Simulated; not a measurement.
## WO3 at a changed volume — field gradients at the nuclei

The cell is a diffraction structure from the COD, relaxed with PBE at fixed cell and then changed (volume scaled by 1.04, ions relaxed).

```cif
data_WO3
_symmetry_space_group_name_H-M 'P6/mmm'
_symmetry_Int_Tables_number 191
_cell_length_a 7.3940
_cell_length_b 7.3940
_cell_length_c 3.9503
_cell_angle_alpha 90.000
_cell_angle_beta 90.000
_cell_angle_gamma 120.000
loop_
_atom_site_label
_atom_site_type_symbol
_atom_site_symmetry_multiplicity
_atom_site_Wyckoff_symbol
_atom_site_fract_x
_atom_site_fract_y
_atom_site_fract_z
W W 3 f 0.5000 0.0000 0.0000
O4 O 3 g 0.5000 0.0000 0.5000
O7 O 6 l 0.2138 0.4276 0.0000
```

One atom of each set is listed.

Computed with an electronic-structure code: DFT, PBE, plane waves and PAW, scalar-relativistic, 420 eV cutoff, Γ-centred 5×5×8 k-points, Fermi–Dirac smearing 0.02 eV.

Conventions: |V_zz| ≥ |V_yy| ≥ |V_xx|, η = (V_xx − V_yy)/V_zz, C_Q = eQV_zz/h.

¹⁷O: I = 5/2, Q = -25.58 mb. Quadrupole moments are those of Pyykkö's year-2017 table.

```
site  atoms                first shell  V_zz (10²¹ V/m²)     η  C_Q (MHz)
   W      3         6 O at 1.91–1.98 Å              20.3  0.84          –
  O4      3  2 W at 1.98 Å, angle 180°              4.98  0.10      -3.08
  O7      6  2 W at 1.91 Å, angle 152°              2.45  0.09      -1.52
```

At O4 V_zz points along the line of its two bonds (within 1°). At O7 V_zz runs parallel to the line that joins its two neighbours (within 1°).

W has no stable isotope with a ground-state quadrupole moment in the table, so no C_Q is given.

Without spin–orbit coupling the gradients at and beside W can be off by some per cent, at some sites by more.

The run behind this (12 atoms in its input) took 11 s (wall time) on 4 threads of Arm Neoverse V2, with a peak memory of 0.72 GiB. Command: `dft run input.yaml --threads 4 --pin off --max-ram 8192MiB --backend cpu --events-out ev --progress --plain --runs-dir out`. The host was shared with other jobs. The program was a development build.
